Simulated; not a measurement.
Crystal: TiTe.

```
Ti Te
1.0
     0.00000    3.05007    3.05007
     3.05007    0.00000    3.05007
     3.05007    3.05007    0.00000
Ti Te
1 1
Direct
  0.50000 0.50000 0.50000
  0.00000 0.00000 0.00000
```

The cell comes from a database or a generator and needn't be the stable form of this composition.

Base run:

```yaml
Program: an electronic-structure code
Functional: r2SCAN
Potentials_or_basis: built-in PAW
Cutoff: 500 eV
Density_cutoff: 2000 eV
k_mesh: 8 × 8 × 8
Occupations: fermi-dirac, width 0.05 eV
Spin: no spin polarisation
Hubbard_terms: Ti d U = 3 eV
```

Its results: band gap on the k mesh none (metal or under the smearing width); pressure -8.9 GPa.

Question: After a change of settings the same cell gave: band gap on the k mesh none (metal or under the smearing width); pressure -6.3 GPa. Which change was it?
A. hubbard terms from Ti d U = 3 eV to none; hubbard projectors from ortho-atomic (the default) to none
B. hubbard terms from Ti d U = 3 eV to Ti d U = 6 eV
C. hubbard terms from Ti d U = 3 eV to Ti d U = 5 eV
D. functional from r2SCAN to PBE; cutoff from 500 eV to 420 eV; density cutoff from 2000 eV to 1680 eV; hubbard terms from Ti d U = 3 eV to none; hubbard projectors from ortho-atomic (the default) to none

Answer: B.

Caveats: U without spin polarisation on a metal has little footing; the PAW data sets come from PBE, with cores solved anew for the run's functional, which leaves a small shift of forces and pressure; the U is typed as a test and isn't derived for this compound.

Not every run made on this cell is shown here.

Wall-clock times with 2 atoms in the input: PBE single point, 1.1 s; PBE+U single point (5 runs), 1.8 to 2.1 s each; r2SCAN+U band structure (5 runs), 4.5 to 4.7 s each; r2SCAN band structure, 5.1 s. They ran on 2 threads of Arm Neoverse V2 or Intel Xeon Platinum 8488C (Sapphire Rapids). Each time covers all that its run computed. The hosts were shared, so the times are rough. The program was a development build.
